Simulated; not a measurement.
Theory: DFT PBE, scalar-relativistic, plane waves, PAW. Settings: cutoff 420 eV, Γ-centred meshes spaced at most about 0.3 Å⁻¹, and about 0.25 Å⁻¹ or finer for metals (2π included), Gaussian smearing. No spin polarisation.

These are static total energies at zero pressure.

Compare these two cells of Hf2SnS2, each relaxed at this level.

A.

Space group I4/mmm (No. 139). a = 4.671 Å, b = 4.671 Å, c = 9.699 Å, α = 90.00°, β = 90.00°, γ = 90.00°
```csv
atom,site,symmetry,x,y,z
Hf,4d,-4m2,0.0000,0.5000,0.2500
Sn,2a,4/mmm,0.0000,0.0000,0.0000
S,4e,4mm,0.0000,0.0000,0.3491
```

B.

Space group P4/mmm (No. 123). a = 4.215 Å, b = 4.215 Å, c = 6.297 Å, α = 90.00°, β = 90.00°, γ = 90.00°
| atom | site | symmetry | x | y | z |
| --- | --- | --- | --- | --- | --- |
| Hf | 2e | mmm. | 0.0000 | 0.5000 | 0.5000 |
| Sn | 1a | 4/mmm | 0.0000 | 0.0000 | 0.0000 |
| S | 2h | 4mm | 0.5000 | 0.5000 | 0.2487 |

**Question.** Which is lower in energy, and by how much?

**Answer.** A is lower, by 0.35 eV/atom. A has space group I4/mmm (No. 139), 21.2 Å³/atom and no gap on its mesh; B has space group P4/mmm (No. 123), 22.4 Å³/atom and no gap. Counting S atoms around Hf and Sn (those within 1.25 times the shortest such distance or 1.15 times the sum of covalent radii; the shortest distance is added where it is long for a bond), A has Hf 4, Sn 10 from 3.4 Å and B has Hf 4, Sn 8 from 3.4 Å. The denser one is the lower, and pressure would at first widen the difference. In A, Hf has 4 S at 2.53 Å, 4 Hf at 3.30 Å and 4 Sn at 3.37 Å; Sn has 8 Hf at 3.37 Å, 2 S at 3.39 Å and 8 S at 3.61 Å; S has 4 Hf at 2.53 Å, 1 S at 2.93 Å, 1 Sn at 3.39 Å and 4 Sn at 3.61 Å. In B, around Hf lie 4 S at 2.64 Å, 4 Hf at 2.98 Å and 4 Sn at 3.79 Å; Sn is surrounded by 8 S at 3.37 Å and 8 Hf at 3.79 Å; S has 4 Hf at 2.64 Å, 2 S at 3.13–3.17 Å and 4 Sn at 3.37 Å. Both come from invented guesses. The lowest form computed isn't among them: it has space group P-3m1 (No. 164), 21.9 Å³/atom and lies 9 meV/atom below the best shown.

These runs have no spin–orbit coupling, which can matter for Hf. Cells relaxed within their symmetry can be saddle points. Some structure types and database cells were kept out of the candidates from the start, so a known form may be missing.
